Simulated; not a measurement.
input.yaml

```yaml
crystal:
  lattice:
    - [-1.5294315113, 1.5294315113, 1.5294315113]
    - [1.5294315113, -1.5294315113, 1.5294315113]
    - [1.5294315113, 1.5294315113, -1.5294315113]
  atoms:
    - { symbol: V, position: [0.0, 0.0, 0.0], spin: 1.0 }
hamiltonian:
  xc: r2scan
  pseudopotentials:
    kind: paw
    paw:
      V: "pseudopotentials/V.paw"
basis:
  ecutwfc: 500
  fft_grid_basis: typed
kpoints:
  mp_grid: { grid: [24, 24, 24], shift: [0, 0, 0] }
magnetization:
  spin_polarized: true
scf:
  occupations: { method: fermi_dirac, width: 0.05 }
output:
  stress: true
```

Terminal output

```
Engine: dft, aarch64-unknown-linux-gnu
Pseudopotentials: kind: paw
Pseudopotential: V, paw, valence charge 13, recommended cutoff 500 eV (meta_gga) 
Functional definition: r2SCAN
  parameter k0 = 0.174
  parameter k1 = 0.065
  parameter a1 = 4.9479
  exchange = r2scan_x(k0 = k0, k1 = k1, a1 = a1)
  correlation = r2scan_c
Crystal: 1 atoms, lattice volume = 14.310 Å³
Basis set: ecut = 500 eV, 369 PW (Γ), exchange–correlation on 80×80×80 points (64 copies of the dense FFT grid, shifted against one another)
Bands: 11, of which v1, the nominal top of the filled ones, is band 7 counted from 1 (6 counted from 0)
Symmetry: 48 space group operations
Space group: Im-3m (ITA 229), of the structure as read, at distance tolerance 2.4e-5 Å
Magnetic group: BNS 229.140 (UNI 1642), of the structure as read, at distance tolerance 2.4e-5 Å
k-points: 413 of 13824
Non-local potential: V, projectors of the file, l = 0: 3, l = 1: 2, l = 2: 3, l = 3: 1
PAW form: soft (Blöchl's): semilocal exchange-correlation on the pseudo side does not see the compensation charge
PAW frozen core: V, regenerated for the run's functional (the file was generated under x = pbe(κ = 0.804, μ = 0.2195149727645171), c = pbe(β = 0.06672455060314922))
PAW one-centre angular grid: V, 590 points (default); XC on 160 Gauss nodes
Initial density: superposition of atomic densities (chi_scale 0.1, normalization cell)
Starting moments: Σ|m| = 1 μB on 1 of 1 site
Initial wavefunctions: pseudopotential atomic-orbital guess
Functional: x = r2scan, c = r2scan; τ floored in thin density (d = 2e-4 eV/Å³)
SCF iter   1: F=—  HF=-2917.675800 eV  |F-HF|=—  |Δ(HF+E_count)|=         —  Δρ=8.13e-2 (↑8.13e-2 ↓3.47e-2)  dr2=1.68e0  dr2_τ=8.25e-3  dr2_m=9.71e-2  M=0.704 μB ∫|m|=0.704 μB  β_m=1.00  ethr=3.10e-3  ⟨swp⟩=4.3  Hψ=44021  notcnv=0
Mixer restart at iter 1: flushing history
SCF iter   2: F=—  HF=-2916.828357 eV  |F-HF|=—  |Δ(HF+E_count)|=   8.47e-1  Δρ=1.56e-2 (↑1.48e-2 ↓1.56e-2)  dr2=1.06e-1  dr2_τ=2.65e-3  dr2_m=2.51e-3  M=0.731 μB ∫|m|=0.732 μB  β_m=1.00  ethr=3.10e-3  ⟨swp⟩=2.8  Hψ=24362  notcnv=0  defer=96  κ⁻¹=1.0e0(r=1)
SCF iter   3: F=—  HF=-2916.867203 eV  |F-HF|=—  |Δ(HF+E_count)|=         —  Δρ=1.33e-2 (↑8.69e-3 ↓1.33e-2)  dr2=9.88e-3  dr2_τ=9.22e-4  dr2_m=8.79e-3  M=0.630 μB ∫|m|=0.636 μB  β_m=1.00  ethr=8.18e-4  ⟨swp⟩=2.5  Hψ=16455  notcnv=0  defer=96
Mixer restart at iter 3: flushing history
SCF iter   4: F=—  HF=-2916.925824 eV  |F-HF|=—  |Δ(HF+E_count)|=   5.86e-2  Δρ=8.26e-3 (↑4.51e-3 ↓8.26e-3)  dr2=6.06e-3  dr2_τ=3.50e-4  dr2_m=1.55e-3  M=0.585 μB ∫|m|=0.591 μB  β_m=1.00  ethr=7.60e-5  ⟨swp⟩=2.4  Hψ=15916  notcnv=0  defer=96  κ⁻¹=1.0e0(r=1)
SCF iter   5: F=—  HF=-2916.990829 eV  |F-HF|=—  |Δ(HF+E_count)|=   6.50e-2  Δρ=3.83e-3 (↑2.44e-3 ↓3.83e-3)  dr2=2.67e-3  dr2_τ=5.97e-5  dr2_m=8.31e-5  M=0.541 μB ∫|m|=0.546 μB  β_m=1.00  ethr=4.66e-5  ⟨swp⟩=2.2  Hψ=17126  notcnv=0  defer=96  κ⁻¹=5.5e-2(r=2)
SCF iter   6: F=—  HF=-2917.026175 eV  |F-HF|=—  |Δ(HF+E_count)|=   3.53e-2  Δρ=1.25e-3 (↑1.25e-3 ↓1.25e-3)  dr2=5.95e-4  dr2_τ=8.59e-6  dr2_m=2.74e-6  M=0.519 μB ∫|m|=0.522 μB  β_m=1.00  ethr=2.05e-5  ⟨swp⟩=2.0  Hψ=18523  notcnv=0  defer=96  κ⁻¹=7.3e-3(r=3)
SCF iter   7: F=—  HF=-2917.029303 eV  |F-HF|=—  |Δ(HF+E_count)|=   3.13e-3  Δρ=5.40e-4 (↑5.40e-4 ↓3.98e-4)  dr2=7.15e-5  dr2_τ=7.15e-7  dr2_m=2.48e-6  M=0.531 μB ∫|m|=0.534 μB  β_m=1.00  ethr=4.57e-6  ⟨swp⟩=2.1  Hψ=14802  notcnv=0  defer=96  κ⁻¹=7.7e-4(r=4)
SCF iter   8: F=—  HF=-2917.029977 eV  |F-HF|=—  |Δ(HF+E_count)|=   6.74e-4  Δρ=1.54e-4 (↑1.06e-4 ↓1.54e-4)  dr2=1.74e-6  dr2_τ=1.26e-7  dr2_m=1.55e-6  M=0.537 μB ∫|m|=0.540 μB  β_m=1.00  ethr=5.50e-7  ⟨swp⟩=2.0  Hψ=14514  notcnv=0  defer=96  κ⁻¹=1.9e-4(r=5)
SCF iter   9: F=—  HF=-2917.030002 eV  |F-HF|=—  |Δ(HF+E_count)|=   2.48e-5  Δρ=8.96e-5 (↑8.96e-5 ↓6.07e-5)  dr2=2.77e-7  dr2_τ=4.56e-8  dr2_m=4.37e-7  M=0.538 μB ∫|m|=0.541 μB  β_m=1.00  ethr=1.34e-8  ⟨swp⟩=2.0  Hψ=14599  notcnv=0  defer=96  κ⁻¹=2.6e-5(r=6)
SCF iter  10: F=—  HF=-2917.030009 eV  |F-HF|=—  |Δ(HF+E_count)|=   7.76e-6  Δρ=2.64e-5 (↑2.00e-5 ↓2.64e-5)  dr2=4.25e-8  dr2_τ=3.45e-9  dr2_m=2.37e-8  M=0.539 μB ∫|m|=0.543 μB  β_m=1.00  ethr=2.13e-9  ⟨swp⟩=2.1  Hψ=14826  notcnv=0  defer=96  κ⁻¹=2.4e-6(r=7)
SCF iter  11: F=—  HF=-2917.030011 eV  |F-HF|=—  |Δ(HF+E_count)|=   1.50e-6  Δρ=1.78e-5 (↑1.78e-5 ↓1.28e-5)  dr2=4.45e-8  dr2_τ=2.30e-9  dr2_m=1.68e-8  M=0.539 μB ∫|m|=0.542 μB  β_m=1.00  ethr=3.27e-10  ⟨swp⟩=2.0  Hψ=14639  notcnv=0  defer=96  κ⁻¹=4.2e-7(r=8)
SCF iter  12: F=—  HF=-2917.030013 eV  |F-HF|=—  |Δ(HF+E_count)|=   2.35e-6  Δρ=5.90e-6 (↑5.90e-6 ↓4.48e-6)  dr2=6.88e-9  dr2_τ=3.60e-10  dr2_m=7.93e-10  M=0.538 μB ∫|m|=0.542 μB  β_m=1.00  ethr=3.27e-10  ⟨swp⟩=2.0  Hψ=14671  notcnv=0  defer=96  κ⁻¹=1.1e-7(r=8)
SCF iter  13: F=—  HF=-2917.030013 eV  |F-HF|=—  |Δ(HF+E_count)|=   1.97e-7  Δρ=1.73e-6 (↑1.73e-6 ↓9.69e-7)  dr2=1.56e-10  dr2_τ=1.45e-11  dr2_m=1.95e-10  M=0.538 μB ∫|m|=0.541 μB  β_m=1.00  ethr=5.29e-11  ⟨swp⟩=2.1  Hψ=14786  notcnv=0  defer=96  κ⁻¹=6.6e-8(r=8)
SCF iter  14: F=—  HF=-2917.030013 eV  |F-HF|=—  |Δ(HF+E_count)|=   6.79e-8  Δρ=1.64e-5 (↑1.64e-5 ↓1.28e-5)  dr2=2.47e-9  dr2_τ=1.16e-9  dr2_m=2.78e-8  M=0.538 μB ∫|m|=0.541 μB  β_m=1.00  ethr=1.20e-12  ⟨swp⟩=1.0  Hψ=27208  notcnv=0  κ⁻¹=7.0e-8(r=8)
SCF iter  15: F=—  HF=-2917.030013 eV  |F-HF|=—  |Δ(HF+E_count)|=   8.72e-8  Δρ=6.35e-6 (↑6.35e-6 ↓5.83e-6)  dr2=4.62e-11  dr2_τ=1.99e-10  dr2_m=4.86e-9  M=0.538 μB ∫|m|=0.541 μB  β_m=1.00  ethr=1.20e-12  ⟨swp⟩=3.0  Hψ=23129  notcnv=0  κ⁻¹=3.2e-8(r=8)
SCF iter  16: F=-2917.030014 eV  HF=-2917.030014 eV  |F-HF|=1.03e-10  |Δ(HF+E_count)|=   1.85e-8  Δρ=9.74e-7 (↑3.60e-7 ↓9.74e-7)  dr2=9.00e-11  dr2_τ=2.41e-12  dr2_m=4.92e-11  M=0.538 μB ∫|m|=0.541 μB  ethr=1.00e-12  ⟨swp⟩=3.0  Hψ=22196  notcnv=0
SCF 1 converged in 16 iterations: F = -2917.030014 eV  dr2 = 9.00e-11
this state was not tested for a lower state beside it, because the mixer in use, unlike msr1, does not test its closes by its own steps (another_mixer; see scf.mixing.algorithm and scf.lower_state_search)
SCF converged after 16 iterations
Magnetization: 0.5381 μB (6.7691 up, 6.2309 down)
Absolute magnetization: 0.5404 μB (∫|ρ↑−ρ↓|, with the PAW one-centre terms)
Spin contamination: 0.0065 ħ² per cell (⟨S²⟩ above its minimum at these occupations)
Per-site moments (μB) at R_I (Å): [(0.4479499027036965, 1.0927343972607373)]
Free energy (F): -2917.030014 eV
Harris-Foulkes:  -2917.030014 eV  (|F-HF|=1.03e-10)
Internal energy: -2917.016698 eV  (E = F + TS)
E sigma→0 (E₀):  -2917.023356 eV
Entropy (-TS):   -0.013315 eV (-13.315 meV/atom)
Fermi energy:    15.386175 eV
--- Per-component energies (eV) ---
  E_band       = -174.893386
  E_kinetic    = 334.630164
  E_local      = -933.225060  (includes V_loc(G=0)·N_el)
  E_nonlocal   = -45.970042
  E_hartree    = 422.428121
  E_xc         = -126.145322
  E_vxc        = -183.609048  (∫ρ·V_xc dr)
  E_paw        = -1120.836223  (= ΣΔE_a)
  E_vpaw       = -203.874430  (= ΣTr[D̂ρ^β])
  E_aug_tail   = 0.000179  (compensation charges beyond the density's cutoff)
  E_vtau       = 12.298220  (kinetic-family band-sum trace: ∫τ·v_τ [+ j·A + Jᵃ·Aᵃ] dr)
  E_ewald      = -1447.632734
  E_core_change = -0.265781  (= ΣΔE_core)
  E_smearing   = -0.013315  (= −TS)
  E_closure    = 0.000000  (closes the sum)
  Σ components = -2917.030014   (vs F -2917.030014, Δ=0.00e0)
--- Stress (GPa, compression-positive) ---
      -11.307655       0.000000       0.000000
        0.000000     -11.307655       0.000000
        0.000000      -0.000000     -11.307655
  P = ⅓ Tr σ = -11.3077 GPa (-113.077 kbar)
```

Run time: a run of the r2SCAN equation of state behind this took 14 s (wall time) on 4 threads (processor not recorded). The program was a development build.
